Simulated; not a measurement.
# Li started on a Zn site next to Zn started in the widest void in zincblende ZnS, 65 atoms, charge +1

All numbers come from an electronic-structure code (PAW, plane waves, no spin–orbit coupling) at the single k point (¼, ¼, ¼) without its symmetry partners. The atoms were relaxed with PBEsol in a fixed cell; other functionals are single points on those atoms unless said otherwise. The valence top and gap of the host come from its small cell on a dense mesh, with the band extrema sought between the mesh points, lined up by the mean potential, PBEsol gap 2.09 eV, HSE06 gap 3.46 eV. The charge correction uses an assumed dielectric constant of 8.3.

Cell: a = 10.713 Å, b = 10.713 Å, c = 10.713 Å, α = 90.00°, β = 90.00°, γ = 90.00°.

Nearest atoms after relaxation, from the placed atom (for vacancies from the middle of the vacant sites): S at 2.16 Å, Zn at 2.35 Å, S at 2.50 Å, S at 2.50 Å, S at 2.51 Å, Zn at 3.48 Å, Zn at 3.48 Å, Zn at 3.48 Å.

Chemical potentials μ are those of reference phases of the elements at zero temperature by the same functional (the usual solids, diamond for C, grey Sn, and the molecules H2, N2, O2, F2, Cl2, Br2 and S8).

| functional | E(defect) − E(host) − Σ nμ + q·E_VBM (eV) | monopole (eV) | alignment (eV) | formation energy at E_F = VBM (eV) | moment (μB) | wall time, shared host |
| --- | --- | --- | --- | --- | --- | --- |
| PBEsol | -0.47 | 0.23 | -0.01 | -0.25 | 0 (no spin) | 14 s on NVIDIA H100 (relaxation) |

(1) Estimate the formation energy and moment that HSE06 gives on these atoms.

(2) How does the monopole term follow by hand for this cubic cell?

HSE06 one-electron levels near the gap (the ten most localised at most), from the host's valence top, not corrected for the charge's images:

```tsv
level (eV)	spin	filling	atoms sharing it	element of the atom with most weight
-0.11	both	2.00	45.6	spread
-0.11	both	2.00	45.6	spread
3.27	both	0.00	8.1	Zn
```

All elements are taken at their own reference at once; growth conditions shift these energies, within the limits that competing phases set.

One k point and a cell of this size can leave errors of several tenths of an eV in such numbers.

## Answers

(1) -0.69 eV at E_F = VBM (-0.92 eV before the monopole term 0.23 eV and the alignment 0.00 eV), moment 0 (no spin).

(2) q²·α·e²/(4πε₀)/(2εL) with the Madelung constant α = 2.837 and e²/4πε₀ = 14.40 eV·Å: 1 × 2.837 × 14.40 / (2 × 8.3 × 10.713) = 0.23 eV.
